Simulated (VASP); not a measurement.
Write the native input for VASP 6.6.1 that does the following.

```yaml
Task: relaxation of cell and atoms
Functional: PBE
Potentials_or_basis: VASP PAW PBE potentials, release 64 (Mg, O)
Cutoff: 520 eV
k_mesh: 6 × 6 × 6
Occupations: gaussian, width 0.02 eV
Spin: no spin polarisation
Target_pressure: 104 GPa
Further_INCAR_settings: ALGO = Normal; EDIFF = 1e-07; IBRION = 2; EDIFFG = -0.002; NSW = 80; ISIF = 3
Target_pressure: 104 GPa
```

The structure of MgO2 lies in POSCAR:

```
MgO2
1.0
   -1.9997000000      1.9997000000      2.3729000000
    1.9997000000     -1.9997000000      2.3729000000
    1.9997000000      1.9997000000     -2.3729000000
Mg O
2 4
Direct
    0.2500000000      0.2500000000      0.0000000000
    0.7500000000      0.7500000000      0.0000000000
    0.1151000000      0.6151000000      0.7302000000
    0.6151000000      0.8849000000      0.5000000000
    0.8849000000      0.3849000000      0.2698000000
    0.3849000000      0.1151000000      0.5000000000
```

The cell was built by a generator and needn't be a form met in nature.

One way to write it, as run:

INCAR

```
  PREC = Accurate
  ENCUT = 520
  EDIFF = 1E-7
  ISMEAR = 0
  SIGMA = 0.02
  LREAL = False
  LASPH = True
  NELM = 60
  ALGO = Normal
  ISIF = 3
  LWAVE = False
  LCHARG = False
  GGA = PE
  IBRION = 2
  NSW = 80
  EDIFFG = -0.002
  PSTRESS = 1040.0
  KPAR = 4
```

KPOINTS

```
Automatic mesh
0
Gamma
  6 6 6
```

Potentials or basis: VASP PAW PBE potentials, release 64 (Mg, O).

Run with:

```sh
$ cat potpaw_PBE.64/Mg/POTCAR potpaw_PBE.64/O/POTCAR > POTCAR
$ mpirun -np 4 vasp_std > vasp.out
```

Results of the run:

```
Relaxed volume                                         : 6.28 Å³/atom
Relaxed cell                                           : a = 3.681 Å, b = 3.681 Å, c = 3.681 Å, α = 114.27°, β = 114.27°, γ = 100.24°
Space group after relaxing (to 0.05 Å)                 : I4/mcm (No. 140)
Energy change on relaxing (the enthalpy is what falls) : -54.2 meV/atom
Ionic steps                                            : 15
Pressure after relaxing                                : 104.0 GPa
Band gap on the k mesh                                 : 3.76 eV, indirect (least direct gap 4.70 eV)
```

Caveat: the cell is relaxed towards a set pressure, so the enthalpy falls and the energy may rise.

It took 87 s on 4 MPI ranks on Intel(R) Xeon(R) Platinum 8488C (Sapphire Rapids) (shared host), peak memory 0.17 GiB a rank.
